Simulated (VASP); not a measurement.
Wanted: the native input for a VASP 6.6.1 run.

```
Task                   : single point
Functional             : PBE
Dispersion             : D3(BJ)
Potentials or basis    : VASP PAW PBE potentials, release 64 (Si, H, N)
Cutoff                 : 400 eV
k mesh                 : 1 × 1 × 1
Occupations            : gaussian, width 0.03 eV
Spin                   : no spin polarisation
Further INCAR settings : LREAL = Auto; ALGO = Fast; EDIFF = 1e-07; NBANDS = 148; ISYM = 0
```

The structure of Si48H19N lies in POSCAR:

```
Si48H19N
1.0
    7.6805938572      7.6805938572      0.0000000000
   -7.6805938572      7.6805938572      0.0000000000
    0.0000000000      0.0000000000     23.4276500000
Si H N
48 19 1
Direct
    0.6855000000      0.3150000000      0.4107000000
    0.8157000000      0.6879000000      0.4088000000
    0.0421000000      0.9588000000      0.4429000000
    0.3127000000      0.1850000000      0.4088000000
    0.9622000000      0.5427000000      0.4388000000
    0.1954000000      0.8050000000      0.4183000000
    0.4575000000      0.0380000000      0.4385000000
    0.5385000000      0.4622000000      0.4382000000
    0.8756000000      0.3896000000      0.3782000000
    0.8915000000      0.8770000000      0.3788000000
    0.1238000000      0.1091000000      0.3786000000
    0.3883000000      0.3748000000      0.3764000000
    0.1119000000      0.6278000000      0.3755000000
    0.3722000000      0.8885000000      0.3752000000
    0.6106000000      0.1248000000      0.3780000000
    0.6259000000      0.6122000000      0.3761000000
    0.9999000000      0.2494000000      0.3255000000
    0.9996000000      0.7499000000      0.3121000000
    0.2492000000      0.9998000000      0.3119000000
    0.4999000000      0.2491000000      0.3120000000
    0.2495000000      0.5002000000      0.3242000000
    0.5000000000      0.7507000000      0.3240000000
    0.7510000000      0.0003000000      0.3255000000
    0.7503000000      0.4992000000      0.3120000000
    0.8729000000      0.1273000000      0.2652000000
    0.8764000000      0.6240000000      0.2563000000
    0.1225000000      0.8766000000      0.2560000000
    0.3753000000      0.1232000000      0.2563000000
    0.1260000000      0.3725000000      0.2649000000
    0.3733000000      0.6267000000      0.2645000000
    0.6278000000      0.8742000000      0.2649000000
    0.6237000000      0.3756000000      0.2563000000
    0.7514000000      0.2486000000      0.2023000000
    0.7488000000      0.7514000000      0.2025000000
    0.9954000000      0.0046000000      0.2026000000
    0.2485000000      0.2513000000      0.2024000000
    0.0039000000      0.4962000000      0.2028000000
    0.2509000000      0.7490000000      0.2024000000
    0.5038000000      0.9962000000      0.2028000000
    0.4963000000      0.5037000000      0.2027000000
    0.8750000000      0.3750000000      0.1455000000
    0.8750000000      0.8750000000      0.1455000000
    0.1250000000      0.1250000000      0.1455000000
    0.3750000000      0.3750000000      0.1455000000
    0.1250000000      0.6250000000      0.1455000000
    0.3750000000      0.8750000000      0.1455000000
    0.6250000000      0.1250000000      0.1455000000
    0.6250000000      0.6250000000      0.1455000000
    0.9516000000      0.2984000000      0.1067000000
    0.7984000000      0.4516000000      0.1067000000
    0.9516000000      0.7984000000      0.1067000000
    0.7984000000      0.9516000000      0.1067000000
    0.2016000000      0.0484000000      0.1067000000
    0.0484000000      0.2016000000      0.1067000000
    0.4516000000      0.2984000000      0.1067000000
    0.2984000000      0.4516000000      0.1067000000
    0.2016000000      0.5484000000      0.1067000000
    0.0484000000      0.7016000000      0.1067000000
    0.4516000000      0.7984000000      0.1067000000
    0.2984000000      0.9516000000      0.1067000000
    0.7016000000      0.0484000000      0.1067000000
    0.5484000000      0.2016000000      0.1067000000
    0.7016000000      0.5484000000      0.1067000000
    0.5484000000      0.7016000000      0.1067000000
    0.3235000000      0.6778000000      0.4867000000
    0.1870000000      0.7078000000      0.5161000000
    0.2963000000      0.8159000000      0.5150000000
    0.2574000000      0.7448000000      0.4923000000
```

The cell was built by a generator and needn't be a form met in nature.

These files were run (other wordings do the same):

INCAR

```
SYSTEM = Si48H19N
ALGO = Fast ; EDIFF = 1E-7
ENCUT = 400 ; GGA = PE
ISIF = 2 ; ISMEAR = 0
ISYM = 0 ; IVDW = 12
LASPH = .TRUE. ; LCHARG = .FALSE.
LREAL = Auto ; LWAVE = .FALSE.
NBANDS = 148 ; NELM = 100
PREC = Accurate ; SIGMA = 0.03
```

KPOINTS

```
k-points
0
G
  1 1 1
  0 0 0
```

Potentials or basis: VASP PAW PBE potentials, release 64 (Si, H, N).

Run with:

```console
$ cat potpaw_PBE.64/Si/POTCAR potpaw_PBE.64/H/POTCAR potpaw_PBE.64/N/POTCAR > POTCAR
$ mpirun -np 8 vasp_gam > vasp.out
```

Results of the run:

```yaml
Largest_force: 0.335 eV/Å
Band_gap_on_the_k_mesh: 0.48 eV, direct
Dispersion_energy_per_atom: -0.188 eV
```

Run time: 67 s on 8 MPI ranks on Intel(R) Xeon(R) 6975P-C (Granite Rapids), on a shared host, peak memory 0.45 GiB a rank.
